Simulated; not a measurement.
**Surface calculation: bcc W (100), 5 layers**

The slab is cut from the bcc crystal, the stable phase, as relaxed on PAW files (15.91 Å³/atom), with 16 Å of vacuum and a dipole correction:

```xyz
5
Lattice="3.1686 0.0000 0.0000 0.0000 3.1686 0.0000 0.0000 0.0000 22.3372" Properties=species:S:1:pos:R:3 pbc="T T T"
W     0.0000    0.0000    8.0000
W     1.5843    1.5843    9.5843
W     0.0000    0.0000   11.1686
W     1.5843    1.5843   12.7529
W     0.0000    0.0000   14.3372
```

Level of theory: DFT with r²SCAN, scalar-relativistic, in the program; a Γ-centred 10×10×1 k mesh, Fermi–Dirac smearing of 0.08 eV, no spin polarisation. LAPW: all electrons, basis error target 1 meV/atom; PAW: frozen-core files, cutoff 500 eV.

The bulk energy comes from a cell in the slab's orientation on a 10×10×10 mesh. The surface energy is (E(slab) − N·E(bulk))/2A at zero smearing, the mean of both faces; thin slabs carry quantum-size effects.

Spin–orbit coupling is left out, which matters for the heavy atoms. The PAW files were made under PBE. The cell is 1×1, so reconstructions are forbidden, and in slabs of four or five layers the relaxations can be far larger than at a real surface.

Task: As cut, the LAPW slab lies 5.954 eV above 5 atoms of bulk. What surface energy is that?

Result: Over two faces of 10.04 Å² it is 296.5 meV/Å², and times 16.02 J/m² per eV/Å² that gives γ = 4.750 J/m².

Task: What do relaxation and the other method give, and what work function comes out?

Result: 

| method | γ as cut (J/m²) | γ relaxed (J/m²) | Φ as cut (eV) | Φ relaxed (eV) |
| --- | --- | --- | --- | --- |
| LAPW | 4.750 | – | 4.20 | – |
| PAW | 4.754 | 4.464 | 4.21 | 4.11 |

Task: What changes if the images along the normal are cut off in place of the dipole correction?

Result: LAPW then gives: no gap, work function 4.11 eV; PAW: no gap, work function 4.11 eV.

Task: What changes if the vacuum is set to 7 Å?

Result: LAPW then gives: no gap, work function 3.91 eV; PAW: no gap, work function 3.76 (top) and 3.88 (bottom) eV. The program warns that the vacuum is too thin.

Task: A 4f core hole is made on one atom of each kind in every 1×1 cell (PAW hole dataset, neutral cell, valence without spin). What does it cost by layer?

Result: layer 1 32.30 eV, layer 2 32.67 eV, layer 3 32.78 eV. Shifts between layers mean more than the absolute values, and a whole layer of holes screens otherwise than one hole.

Task: In the relaxed 1×1 cell, replace the outer, then the middle W by Re, which changes a whole layer. What shift does this Z+1 picture give?

Result: E(outer) − E(middle) = -0.37 eV by LAPW and -0.37 eV by PAW; a positive value puts the surface line at higher binding energy.

Run times: 14 timed runs behind this (inputs of 2 to 5 atoms) needed 1.7 s to 5.8 min of wall time each (median 52 s), on 2 threads of Arm Neoverse V2. Launch command: `dft run input.yaml --threads 2 --pin off --max-ram 4096MiB --backend cpu --events-out ev --progress --plain --runs-dir out`. The hosts were shared with other jobs. The program was a development build.
